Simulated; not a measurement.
Ta started on a Si site in α-quartz SiO2, 72 atoms, charge +1

All numbers come from an electronic-structure code (PAW, plane waves, no spin–orbit coupling) at the single k point (¼, ¼, ¼) without its symmetry partners. The atoms were relaxed with PBEsol in a fixed cell; other functionals are single points on those atoms unless said otherwise. The valence top and gap of the host come from its small cell on a dense mesh, with the band extrema sought between the mesh points, lined up by the mean potential, PBEsol gap 5.72 eV, HSE06 gap 7.67 eV. The charge correction uses an assumed dielectric constant of 4.5.

Cell: a = 9.902 Å, b = 9.902 Å, c = 10.886 Å, α = 90.00°, β = 90.00°, γ = 120.00°.

Nearest atoms after relaxation, from the placed atom (for vacancies from the middle of the vacant sites): O at 1.84 Å, O at 1.84 Å, O at 1.84 Å, O at 1.84 Å, Si at 3.27 Å, Si at 3.28 Å, Si at 3.28 Å, Si at 3.28 Å.

Chemical potentials μ are those of reference phases of the elements at zero temperature by the same functional (the usual solids, diamond for C, grey Sn, and the molecules H2, N2, O2, F2, Cl2, Br2 and S8).

```tsv
functional	E(defect) − E(host) − Σ nμ + q·E_VBM (eV)	monopole (eV)	alignment (eV)	formation energy at E_F = VBM (eV)	moment (μB)	wall time, shared host
PBEsol	-2.10	0.47	0.16	-1.47	0 (no spin)	5.9 s on NVIDIA H100 (relaxation)
HSE06	-3.26	0.47	0.17	-2.62	0 (no spin)	30 s on NVIDIA H100
```

HSE06 one-electron levels near the gap (the ten most localised at most), from the host's valence top, not corrected for the charge's images:

```
level (eV)  spin  filling  atoms sharing it  element of the atom with most weight
     -0.26  both     2.00              27.8                                spread
     -0.24  both     2.00              26.9                                spread
     -0.13  both     2.00              29.7                                spread
      0.00  both     2.00              29.8                                spread
      0.03  both     2.00              30.3                                spread
      0.06  both     2.00              29.3                                spread
      0.11  both     2.00              23.3                                spread
      6.74  both     0.00               2.7                                    Ta
      6.77  both     0.00               2.6                                    Ta
      7.94  both     0.00               3.4                                    Ta
```

All elements are taken at their own reference at once; growth conditions shift these energies, within the limits that competing phases set.

The runs had no spin; a d shell or close levels can favour a state with a moment.

One k point and a cell of this size can leave errors of several tenths of an eV in such numbers.
